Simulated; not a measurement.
**Computed properties of In₂AsN (ordering on zincblende)**

All numbers come from an electronic-structure code. Simulation only: non-magnetic, and no claim that this is the phase found in nature.

Structure: In₂AsN, ordered on the zincblende lattice (P-4m2) with 4 atoms a cell, at its r2SCAN minimum. The symmetry is P-4m2 (No. 115, tetragonal); a = 3.929 Å, c = 5.523 Å in the conventional setting, 21.31 Å³ an atom. N has 4 In at 2.25 Å; In has 2 N at 2.25 Å and 2 As at 2.57 Å; As has 4 In at 2.57 Å.

```
CELL_PARAMETERS angstrom
3.92913 0.00000 0.00000
0.00000 3.92913 0.00000
0.00000 0.00000 5.52263
ATOMIC_POSITIONS crystal
N 0.00000 0.00000 0.00000
In 0.00000 0.50000 0.80027
As 0.50000 0.50000 0.50000
In 0.50000 0.00000 0.19973
```

Relaxed lattice by functional, symmetry kept:
```csv
functional,k mesh,a (Å),c (Å),volume (Å³/atom)
PBE,6×6×4,3.968,5.607,22.06
r2SCAN,6×6×4,3.929,5.523,21.31
```

On this one geometry the levels give:

| level | k mesh | gap (eV) | kind | edges | least direct gap (eV) | rough cost |
| --- | --- | --- | --- | --- | --- | --- |
| PBE | 6×6×6 | none (overlap 0.05) | – | – | – | 40 core-seconds |
| PBE+SOC | 6×6×6 | 0.07 | indirect | Γ–X (0.33) → Γ–Z (0.20) | 0.11 | 2.2 core-minutes |
| r2SCAN | 6×6×6 | none (overlap 0.05) | – | – | – | 50 core-seconds |

All runs use a smearing of 0.02 eV.
Wave cutoffs: 420 eV, 500 eV (r2SCAN).
Points off the special ones are mesh points or PBE's searched band edges, reused at the other levels.
Costs come from shared machines and give only the order; PBE's includes the band path.

With r2SCAN the bands overlap by 0.05 eV (counted from 1, band 23 peaks at Γ and band 24 bottoms out at Γ–Z (0.20 of the way from Γ)): no gap. PBE+SOC gives an indirect gap of 0.07 eV, from Γ–X (0.33 of the way from Γ) to Γ–Z (0.20 of the way from Γ); the least direct gap is 0.11 eV at Γ–Z (0.20 of the way from Γ). (This is within a few times the smearing of 0.02 eV, so the filling near the edges can be smeared.)

The levels disagree on the kind of gap: indirect with PBE+SOC; no gap with PBE, r2SCAN.

Only the levels marked +SOC include spin-orbit coupling.

Gaps or overlaps of about a tenth of an eV are at the limit of these meshes: between the points read a gap can be smaller or closed.
